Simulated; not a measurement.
## Ordered cells of (B,Al)Sb on the zincblende lattice

Small ordered supercells, each relaxed with r2SCAN in a PAW code; x is the share of Al. They stand for particular orderings, not for the random alloy. Computed values alone, no measurements; non-magnetic cells, some hypothetical.

- AlB3Sb4 (Amm2, 8 atoms): space group Amm2 (No. 38), orthorhombic; a = 3.865 Å, b = 7.817 Å, c = 11.094 Å in the conventional setting, 20.95 Å³ an atom. Around B lie 4 Sb at 2.33–2.39 Å; around B lie 4 Sb at 2.27–2.42 Å; around Al lie 4 Sb at 2.51–2.54 Å; around Sb lie 4 B at 2.39–2.42 Å; around Sb lie 3 B at 2.33 Å and 1 Al at 2.54 Å; around Sb lie 2 B at 2.27 Å and 2 Al at 2.51 Å.
- AlBSb2 (R3m, 4 atoms): the symmetry is R3m (No. 160, trigonal); conventional cell a = 4.030 Å, c = 20.267 Å, 23.76 Å³ an atom. B is surrounded by 4 Sb at 2.29–2.43 Å; Al is surrounded by 4 Sb at 2.57–2.67 Å; Sb is surrounded by 3 B at 2.43 Å and 1 Al at 2.67 Å; Sb is surrounded by 1 B at 2.29 Å and 3 Al at 2.57 Å.
- AlBSb2 (Pmn2_1, 8 atoms): space group Pmn2_1 (No. 31), orthorhombic; a = 4.000 Å, b = 8.186 Å, c = 5.705 Å in the conventional setting, 23.35 Å³ an atom. B has 4 Sb at 2.30–2.37 Å; Sb has 3 B at 2.30–2.37 Å and 1 Al at 2.68 Å; Al has 4 Sb at 2.60–2.68 Å; Sb has 1 B at 2.30 Å and 3 Al at 2.60–2.66 Å.
- Al3BSb4 (Cm, 8 atoms): the symmetry is Cm (No. 8, monoclinic); conventional cell a = 13.983 Å, b = 4.188 Å, c = 7.332 Å, β = 99.6°, 26.46 Å³ an atom. Around B lie 4 Sb at 2.30–2.46 Å; around Al lie 4 Sb at 2.66–2.75 Å; around Al lie 4 Sb at 2.61–2.67 Å; around Al lie 4 Sb at 2.61–2.68 Å; around Sb lie 2 B at 2.46 Å and 2 Al at 2.68–2.75 Å; around Sb lie 1 B at 2.34 Å and 3 Al at 2.67–2.68 Å; around Sb lie 1 B at 2.30 Å and 3 Al at 2.63 Å; around Sb lie 4 Al at 2.61–2.66 Å.
- Al3BSb4 (Pmm2, 8 atoms): the symmetry is Pmm2 (No. 25, orthorhombic); a = 4.181 Å, b = 8.432 Å, c = 5.994 Å in the conventional setting, 26.42 Å³ an atom. B is surrounded by 4 Sb at 2.32–2.43 Å; Sb is surrounded by 2 B at 2.43 Å and 2 Al at 2.66 Å; Al is surrounded by 4 Sb at 2.64–2.66 Å; Sb is surrounded by 1 B at 2.32 Å and 3 Al at 2.65–2.71 Å; Al is surrounded by 4 Sb at 2.64–2.71 Å; Sb is surrounded by 4 Al at 2.64 Å.

d is direct, i indirect.

| cell | x | volume (Å³/atom) | gap, PBE (eV) | gap, r2SCAN (eV) | gap, HSE06 (eV) |
| --- | --- | --- | --- | --- | --- |
| AlB3Sb4 (Amm2, 8 atoms) | 0.250 | 20.95 | 0.07 i (Γ → T) | 0.20 i (Γ → T) | 0.60 i (Γ → T) |
| AlBSb2 (R3m, 4 atoms) | 0.500 | 23.76 | none (overlap 0.06) | 0 | – |
| AlBSb2 (Pmn2_1, 8 atoms) | 0.500 | 23.35 | 0.29 i (Γ → Γ–Z (0.30)) | 0.47 i (Γ → Γ–Z (0.31)) | 0.82 i (Γ → Γ–Z (0.31)) |
| Al3BSb4 (Cm, 8 atoms) | 0.750 | 26.46 | 0.20 i (Γ → Y₂) | 0.36 i (Γ → Y₂) | 0.76 i (Γ → Y₂) |
| Al3BSb4 (Pmm2, 8 atoms) | 0.750 | 26.42 | 0.29 i (Γ → Z) | 0.48 i (Γ → Z) | 0.86 i (Γ → Z) |

**Question.** Which of the orderings at x = 0.500 has the lowest r2SCAN energy?

**Answer.** AlBSb2 (Pmn2_1, 8 atoms); above it AlBSb2 (R3m, 4 atoms) by 85 meV an atom.

Spin-orbit coupling is left out, which matters wherever the heavy atoms make up the band edges.

Where an edge lies off the special points, it is a point of the mesh or the k point where a search put PBE's edge or least direct gap, reused for the other functionals, whose own edges may lie a little apart.

Gaps or overlaps of about a tenth of an eV are at the limit of these meshes: between the points read a gap can be smaller or closed.

The meshes of the hybrids are coarse, so their gaps aren't converged to the digits shown.

Wall time of the runs: r2SCAN single point (5 runs, 4 to 8 atoms), 6.5 to 55 s each on 2 to 4 threads; PBE band structure (5 runs, 4 to 8 atoms), 4.8 to 47 s each on 2 to 4 threads; PBE relaxation (4 runs, 4 to 8 atoms), 19 to 85 s each on 2 to 4 threads; r2SCAN relaxation (5 runs, 4 to 8 atoms), 22 s to 3.6 min each on 2 to 4 threads; HSE06 single point (4 runs, 8 atoms), 73 s to 7.3 min each on 4 threads. They ran on various AMD EPYC, Arm Neoverse and Intel Xeon processors (where recorded). Launch command of the longest: `dft run input.yaml --threads 4 --pin off --max-ram 6451MiB --backend cpu --events-out ev --progress --plain --runs-dir out`. The times give a sense of scale, and aren't a controlled comparison. Some hosts were shared, and the program was a development build.
